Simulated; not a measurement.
GeH: reading a single point

```xyz
4
Lattice="3.9067 0.0000 0.0000 -1.9533 3.3833 0.0000 0.0000 0.0000 5.5081" Properties=species:S:1:pos:R:3 pbc="T T T"
Ge   -0.0002    2.2556    0.4131
Ge    1.9535    1.1277    5.0950
H    -0.0002    2.2556    1.8615
H     1.9535    1.1277    3.6466
```

Single point with r2SCAN, no spin polarisation. Cutoff 500 eV, PAW datasets, 8×8×5 Γ-centred k mesh, fermi-dirac filling (width 0.1 eV).

(1) Give the Bader charges.

(2) What does the stress say?

(3) Which orbitals make up the band edges?

(4) Describe some of the short contacts.

(5) Metal or insulator? Give the gap.

Origin: a known structure type with other elements, at an estimated volume, so it need not be a known compound. Caveats: atoms or cell far from equilibrium.

## Answers

(1) Bader charges in e: Ge +0.32, H -0.32. In the mean Ge gives up most and H takes most.

(2) The pressure is 5.0 GPa (compression positive), so with the atoms held at these fractions the cell would first expand; the forces are large, so a full relaxation may end otherwise. The principal stresses 2.7, 2.7, 9.5 GPa differ, so its shape would change too.

(3) Within 0.7 eV of the edges, the states project mainly on Ge p (98 %) below the gap and on Ge p (57 %) and Ge s (34 %) above it.

(4) Ge–H at 1.45 Å: least valence density 1.07 e/Å³ and ELF 0.74 there, a shared, covalent-like contact. These are pseudo-fields; inside the PAW spheres they differ from the all-electron ones.

(5) The gap is 1.84 eV, direct at the points sampled.

The run behind this (4 atoms in its input) took 79 s of wall time on one thread (processor not recorded). The program was a development build.
